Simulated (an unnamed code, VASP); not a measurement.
## Two plane-wave programs on Co

File INCAR:

```
ALGO = Normal
EDIFF = 1E-7
ENCUT = 520
GGA = CA
ISIF = 2
ISMEAR = -1
LASPH = True
LCHARG = False
LREAL = False
LWAVE = False
NBANDS = 16
NELM = 100
PREC = Accurate
SIGMA = 0.1
```

The input KPOINTS:

```
k-points
0
Gamma
  13 13 13
```

POSCAR

```
Co
1.0
    0.0000000000      2.4892129669      2.4892129669
    2.4892129669      0.0000000000      2.4892129669
    2.4892129669      2.4892129669      0.0000000000
Co
2
Direct
    0.1250000000      0.1250000000      0.1250000000
    0.8750000000      0.8750000000      0.8750000000
```

Input for the unnamed code:

```yaml
crystal:
  lattice:
    - [0.0, 2.4892129669, 2.4892129669]
    - [2.4892129669, 0.0, 2.4892129669]
    - [2.4892129669, 2.4892129669, 0.0]
  atoms:
    - { symbol: Co, position: [0.125, 0.125, 0.125] }
    - { symbol: Co, position: [0.875, 0.875, 0.875] }
hamiltonian:
  xc: lda
  pseudopotentials:
    kind: paw
    paw:
      Co: "pseudopotentials/Co.paw"
basis:
  ecutwfc: 420
  fft_grid_basis: typed
kpoints:
  mp_grid: { grid: [13, 13, 13], shift: [0, 0, 0] }
magnetization:
  spin_polarized: false
scf:
  occupations: { method: fermi_dirac, width: 0.1 }
  lower_state_search: "off"
output:
  stress: true
```

Alike in both runs: task single point; functional LDA; k mesh 13 × 13 × 13; occupations fermi-dirac, width 0.1 eV; no spin polarisation.

|  | VASP | unnamed code |
| --- | --- | --- |
| version | VASP 6.6.1 | unnamed code |
| potentials or method | VASP PAW LDA potentials, release 64 (Co) | plane waves (420 eV) with PAW, scalar-relativistic |
| plane-wave cutoff (eV) | 520 | 420 |
| valence electrons in the cell | 18 | 34 |

|  | VASP | unnamed code | unnamed code less VASP |
| --- | --- | --- | --- |
| pressure (GPa) | -15.0 | -14.4 | +0.62 |

The two sets of potentials don't hold the same shells in valence. The unnamed code warned: «pseudo_functional_mismatch».

Caveats: so large a pressure means that the cell lies far from this level's equilibrium, or that cutoff or potentials fall short (VASP); the run has no spin polarisation. Spin polarisation is off, so any magnetic state and its effect on volume and gap are missing.

Cost of the runs:

|  | unnamed code | VASP |
| --- | --- | --- |
| wall time | 1.2 s | not given |
| run on | 2 threads | 1 core |
| processor | Arm Neoverse V2 | AMD EPYC 7R43 (Zen 3) |
| launch command | `dft run input.yaml --threads 2 --pin off --max-ram 5120MiB --backend cpu --events-out ev --progress --plain --runs-dir out` | `mpirun -np 1 vasp_std > vasp.out` |

Each run was timed once on a shared host, so it is rough. A run may also have computed things that aren't shown. The unnamed code was a development build.
